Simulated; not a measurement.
**In4SbAs3 and its competing phases**

Theory: DFT PBE, scalar-relativistic, plane waves, PAW. Settings: cutoff 420 eV, Γ-centred meshes spaced at most about 0.3 Å⁻¹, and about 0.25 Å⁻¹ or finer for metals (2π included), Gaussian smearing. No spin polarisation.

The zero of energy is the elements' standard structures at the same level; no fitted shifts are applied.

All energies are static (0 K, no zero-point motion). For metals, differences of a few meV/atom aren't resolved. These runs have no spin–orbit coupling, which can matter for Sb. The reference form of As is held partly by dispersion forces, which this level lacks.

The competitors are the elements and 4 reference phases of this chemical system (from databases or known types: In2SbAs, InAs, InSb, SbAs), relaxed at the same level; other known phases may be missing.

The candidate was reached from: Sb and As ordered on zinc blende sites.

```
In Sb As
1.0
    -3.15061    3.15061    6.29094
     3.15061   -3.15061    6.29094
     3.15061    3.15061   -6.29094
In Sb As
4 1 3
Direct
  0.86821 0.38985 0.00000
  0.38985 0.86821 0.00000
  0.13179 0.13179 0.52165
  0.61015 0.61015 0.47835
  0.00000 0.00000 0.00000
  0.75000 0.25000 0.50000
  0.25000 0.75000 0.50000
  0.50000 0.50000 0.00000
```

The lowest competing mixture at this composition:

```
phase      space group             source  share of atoms  ΔE_f (eV/atom)
 InAs  F-43m (No. 216)  Materials Project          0.7500          -0.244
 InSb  F-43m (No. 216)  Materials Project          0.2500          -0.128
```

Q: What are the hull's energy here, the candidate's formation energy and its margin?

A: The hull lies at -0.215 eV/atom, the weighted sum of the last column. The candidate has -0.203 eV/atom, which is 12 meV/atom above it. The candidate matches no cell in the subsets of the Crystallography Open Database and the Materials Project at hand. Such a margin is small enough for a metastable phase. Whether it is a true minimum wasn't tested by phonons.
